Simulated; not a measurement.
SbRh: one input, then a changed one

The cell was built from the zincblende type and relaxed in the same program, and has space group F-43m; it needn't be a known or the stable phase.

First run: DFT, PBE, all-electron PAW with datasets made for the crystal, scalar-relativistic.

Command: `dft run input.yaml --threads 1 --pin off --max-ram 2048MiB --backend cpu --events-out ev --progress --plain --runs-dir out` The run took about 13 s on 1 thread of a shared machine.

```yaml
crystal:
  lattice:
    - [0.0, 2.9521949099, 2.9521949099]
    - [2.9521949099, 0.0, 2.9521949099]
    - [2.9521949099, 2.9521949099, 0.0]
  atoms:
    - { symbol: Rh, position: [0.0, 0.0, 0.0] }
    - { symbol: Sb, position: [0.25, 0.25, 0.25] }
kpoints:
  mp_grid: { grid: [11, 11, 11] }
  band_path:
    path:
      - [0.0, 0.0, 0.0]
      - [-0.5, -0.5, 0.0]
      - [-0.375, -0.375, 0.25]
      - [-0.375, 0.0, 0.375]
      - [0.0, 0.0, 0.0]
      - [0.0, 0.0, 0.5]
      - [-0.5, -0.25, 0.25]
      - [-0.5, -0.5, 0.0]
    npoints: 8
scf:
  occupations: { method: fermi_dirac, width: 0.08 }
hamiltonian:
  xc: pbe
  pseudopotentials: { kind: all_electron, datasets: crystal }
output:
  forces: true
  stress: true
  eigenvalues: true
  efg: { contact_densities: true }
```

Result: converged; pressure 0.01 GPa; no gap on the k mesh; 11 SCF iterations.

No spin–orbit coupling, which matters for the heavy atoms here.

A second input differs as follows:

```diff
@@ -21,5 +21,7 @@
     npoints: 8
 scf:
-  occupations: { method: fermi_dirac, width: 0.08 }
+  occupations: { method: fermi_dirac, width: 0.3 }
+  n_extra_bands: 0
+  max_iter: 50
 hamiltonian:
   xc: pbe
```

Task: What is wrong with it, and what does the program do?

Result: The fault is too few bands. The run refused before any iteration. The log ends:
```
Error: inconsistent input (scf.n_extra_bands, scf.occupations.method): n_bands = 12 leaves no empty band above the 12 bands per channel that the deck's 24 electrons occupy, and the occupations search for the Fermi level (a smearing at a finite width, or tetrahedra): a level found among occupied bands alone can fill a metal as an insulator; raise scf.n_extra_bands until at least 13 bands are solved (omitted, it auto-derives to 17) (see scf.n_extra_bands in the input reference)
```
